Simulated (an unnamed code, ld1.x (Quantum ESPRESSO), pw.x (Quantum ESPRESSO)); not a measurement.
**From atom to crystal: TM potential for Ru (Z = 44)**

- Element: ruthenium
- Generator: ld1.x (Quantum ESPRESSO) 7.5
- Type: norm-conserving Troullier–Martins (Kleinman–Bylander form)
- Functional: PBE
- Relativity: scalar-relativistic
- Frozen core: [Kr]
- Valence charge: 8
- Reference configuration: 4d6 5s0 5p0 (charge +2)
- Partial waves: 5s (bound, empty): rc 2.40 bohr; 5p (bound, empty): rc 3.20 bohr; 4d (bound): rc 1.65 bohr
- Local potential: all-electron potential smoothed inside 2.15 bohr (lloc = -1)
- Core correction: none

Atomic tests: cutoffs needed: 50 Ry and 70 Ry (the cutoffs (Ry, on a coarse ladder) from which the occupation-weighted sum of valence levels, in a spherical-Bessel basis at the reference potential, stays within 10 and 1 mRy of its value at 400 Ry); ghost test: ghost state, extra bound levels that the all-electron valence spectrum of the same l lacks: s at -26.5 eV; a true bound ghost makes a file unfit for plane-wave use (spherical-Bessel basis up to 400 Ry, 20 bohr box); configuration tests: 1 of 7 tests not solved or not reliable.

Crystal test: bcc Ru in pw.x 7.5, no spin, 15³ k-points, Fermi–Dirac smearing 0.01 Ry, cutoffs 85/340 Ry. The reference is all-electron LAPW (unnamed code) with the same functional, mesh and smearing; V0 and B0 come from Birch–Murnaghan fits to the pressures at five volumes. Errors are pseudo minus all-electron; Δ is the rms difference of the E(V) curves that follow from these fits, minima aligned, over ±6 % about the mean V0. Mesh and smearing are coarse, so the numbers serve the comparison and aren't converged zero-temperature values; the lattice is a test structure that the element need not adopt.

All-electron: a0 = 3.056 Å (V0 = 14.28 Å³/atom), B0 = 274.2 GPa.

Question: How far does the potential miss the all-electron equation of state?

Answer: mean pressure error (GPa): -38.39. The pressure does not cross zero within the volumes sampled, so no fit is given. The largest radius (3.20 bohr) exceeds half the bond length (2.50 bohr), so the spheres overlap, which is one possible source of error among others. This is a poor potential for the solid. Note: ghost state, extra bound levels that the all-electron valence spectrum of the same l lacks: s at -26.5 eV. A true bound ghost makes a file unfit for plane-wave use. Atomic configuration tests: 1 of 7 tests not solved or not reliable. The logarithmic derivative shows an extra or strongly shifted pseudo pole above the reference energy (p near 0.99 Ry).

```csv
V (Å³/atom),P all-electron (GPa),P pseudo (GPa)
13.482,18.03,-23.59
13.837,9.23,-30.60
14.192,1.63,-36.61
14.547,-4.93,-41.72
14.902,-10.59,-46.05
```

Question: At the middle volume, how do free energy and pressure move when the wave cutoff is lowered (ecutrho kept at four times it)?

Answer:

```tsv
cutoff (Ry)	shift of F (meV/atom)	shift of P (GPa)
38	+933.2	-46.17
51	+63.3	-5.74
68	+1.1	+0.05
```

The run at the middle volume (120 k-points, 21 iterations) took about 39 s on one core of a shared host (Neoverse-V1, 32 threads, 247 GiB, load 12).
